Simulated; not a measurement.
Level of theory: DFT PBE, scalar-relativistic, plane waves, PAW. All cells share a 420 eV cutoff and Γ-centred k meshes spaced about 0.3 Å⁻¹ or finer (0.25 for metals, 2π included). No spin polarisation.

Relaxed structures of Al₂As₅, with energies over the first row. Coordination counts As atoms around Al (those within 1.25 times the shortest such distance or 1.15 times the sum of covalent radii).

```tsv
#	form	sites	V (Å³/atom)	coordination	ΔE (meV/atom)
1	C2/m	Al 4i; As 2a, 8j	24.2	Al 5	0
2	R-3m	Al 6c; As 6c, 6c, 3b	19.7	Al 6	18
```

A further structure, relaxed alike:

```cif
data_structure
_symmetry_space_group_name_H-M 'P3m1'
_symmetry_Int_Tables_number 156
_cell_length_a 3.9646
_cell_length_b 3.9646
_cell_length_c 23.7161
_cell_angle_alpha 90.000
_cell_angle_beta 90.000
_cell_angle_gamma 120.000
_cell_volume 322.83
loop_
_atom_site_label
_atom_site_type_symbol
_atom_site_symmetry_multiplicity
_atom_site_Wyckoff_symbol
_atom_site_fract_x
_atom_site_fract_y
_atom_site_fract_z
_atom_site_occupancy
Al1 Al 1 a 0.00000 0.00000 0.42447 1
Al2 Al 1 c 0.66667 0.33333 0.28332 1
Al3 Al 1 b 0.33333 0.66667 0.14203 1
Al4 Al 1 a 0.00000 0.00000 0.00074 1
As1 As 1 b 0.33333 0.66667 0.46315 1
As2 As 1 a 0.00000 0.00000 0.31877 1
As3 As 1 c 0.66667 0.33333 0.17753 1
As4 As 1 b 0.33333 0.66667 0.03614 1
As5 As 1 a 0.00000 0.00000 0.89412 1
As6 As 1 b 0.33333 0.66667 0.84317 1
As7 As 1 b 0.33333 0.66667 0.69340 1
As8 As 1 c 0.66667 0.33333 0.74674 1
As9 As 1 c 0.66667 0.33333 0.55445 1
As10 As 1 a 0.00000 0.00000 0.60747 1
```

Problem. Place it among the others.

Solution. It is the lowest, 185 meV/atom below row 1, with space group P3m1 (No. 156) and 23.1 Å³/atom. Counting As atoms around Al, this cell has Al 4 and row 1 has Al 5. This cell holds As–As nets (shortest 2.59 Å); row 1 holds As–As pairs (shortest 2.46 Å). Al on its first site is surrounded by 4 As at 2.47–2.51 Å; Al on its second site has 4 As at 2.44–2.51 Å; around Al on its third site lie 4 As at 2.44–2.51 Å; As on its first site has 3 Al at 2.47 Å and 3 As at 3.15 Å; 10 more sites not described.

The k mesh leaves some 4 meV/atom of noise in the energy of each metallic cell. No dispersion correction is applied, so the spacing and binding between layers, chains or molecules are poorly described (P3m1), and this can change margins and order among such cells. In C2/m, R-3m an odd number of electrons in the primitive cell allows no gap without spin; a larger cell or a magnetic state could open one. With atoms moved at random, the further cell came back. Row 1 and row 2 had no clear such test and can be saddle points. Some types were kept out of the candidates beforehand, so the set may lack a known form.

Cost: 3 of the runs behind this (PBE cell relaxation; inputs of 7 to 14 atoms) took 4.4 to 17 min of wall time each, on one thread of Intel Xeon at 2.7 GHz. Launch command: `dft run input.yaml --threads 1 --pin off --max-ram 2560MiB --backend cpu --events-out ev --progress --plain --runs-dir out`. The hosts were shared with other jobs. The program was a development build.
